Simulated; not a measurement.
# As: the change of pressure with volume scale

All results are calculated. Periodic Kohn-Sham DFT of a crystal at fixed atoms, scaled to volume_scale times the given cell; pressure positive in compression, energy less spherical unpolarised free atoms, largest_vzz the field gradient of largest size among the nuclei.

The cell before it is scaled or strained (space group Pm-3m, No. 221):
```
CELL_PARAMETERS angstrom
2.72930 0.00000 0.00000
0.00000 2.72930 0.00000
0.00000 0.00000 2.72930
ATOMIC_POSITIONS crystal
As 0.00000 0.00000 0.00000
```

Settings of every row: method frozen-core PAW; functional PBE; relativity scalar; k mesh 13x13x13; filling fermi-dirac; smearing width 0.03 eV; wave cutoff 420 eV; paw set soft_2.

Atom start moment: 0 on all atoms.

Limits: the cell comes from a prototype or a list of computed structures and needn't be the stable phase.

```
row  volume scale  V (Å³/atom)  pressure (GPa)
  1        0.9405       19.121           5.786
  2          0.98       19.924           1.753
  3             1       20.331           0.023
  4          1.02       20.737               ?
  5          1.06       21.551          -4.074
```

Question: what pressure should row 4 give?

Worked fit of pressure. Take u = (V_r/V)^(2/3) − 1 with V_r = 20.127 Å³ an atom, which is twice the finite (Eulerian) strain; such expansions in the strain, on which the Birch-Murnaghan equation of state is built, carry the rest volume and the bulk modulus. The shown rows have u = 0.03477, 0.00678, -0.0067, -0.04455. Least squares give pressure = 0.8653 + 128.093 × u + 386.51 × u² GPa; a straight line predicts inner rows, each left out in turn, worse (root mean square 0.39 against 0.003 GPa). The rows lie off it by 0.000, 0.001, -0.001, 0.000. The pressure vanishes at u = -0.0069, or V = 20.34 Å³ an atom, and there the bulk modulus at fixed shape and fractions is B = −V dP/dV = (2/3)(1 + u) dP/du = 81.3 GPa. The withheld row has u = -0.01971, so the fit gives 0.8653 + 128.093 × (-0.01971) + 386.51 × (-0.01971)² = -1.509 GPa.

The calculation gave -1.517 GPa. The fit lies 0.008 GPa (0.081 % of the column's range) above it; its largest miss of a shown row is 0.001 GPa.

Time and hardware: 5 timed runs behind this took 2.4 to 6.4 s of wall time each (median 2.6 s), on one thread of Arm Neoverse V1. Launch command: `dft run input.yaml --threads 1 --pin off --max-ram 2048MiB --backend cpu --events-out ev --progress --plain --runs-dir out`. The hosts were shared, so the times are rough. The program was a development build.
